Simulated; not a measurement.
Structures of Si₃Sn: which is lowest?

Plane-wave DFT with scalar-relativistic PAW potentials, cutoff 500 eV, Γ-centred meshes chosen by cell and gap, Gaussian smearing with energies taken to zero width. Every cell was relaxed (cell and atoms) in a run of its own, within the symmetry of its start. Functional: r2SCAN.

Relaxed structures (starts from databases or built by putting these elements on another compound's sites):
A. P6_3/mmc, 8 atoms in the computed cell, a = 4.732 Å, c = 8.244 Å; sites (symmetry × multiplicity) Si -6m2 × 2 + 3m. × 4, Sn -6m2 × 2; start: built
B. Fm-3m, 4 atoms in the computed cell, a = 6.599 Å; sites (symmetry × multiplicity) Si -43m × 8 + m-3m × 4, Sn m-3m × 4; start: built

Problem. Rank them by energy. Could pressure change the order?

Solution.
| structure | group | E − E(lowest) (meV/atom) | V (Å³/atom) | gap on mesh (eV) |
| --- | --- | --- | --- | --- |
| B | Fm-3m | 0.0 | 17.96 | 0.00 |
| A | P6_3/mmc | 170 | 19.98 | 0.00 |

B is lowest, 170 meV/atom under A. The lowest is also the densest of these, so pressure wouldn't bring one of the others in at first order. Other structures may lie lower than all of these, and vibrations aren't counted.

Of two timed runs behind this (r2SCAN cell relaxation; inputs of 4 to 8 atoms), the shorter took 54 s of wall time and the longer 4.7 min, on one thread of Arm Neoverse V2. Launch command: `dft run input.yaml --threads 1 --pin off --max-ram 2560MiB --backend cpu --events-out ev --progress --plain --runs-dir out`. The hosts were shared, so the times are rough. The program was a development build.
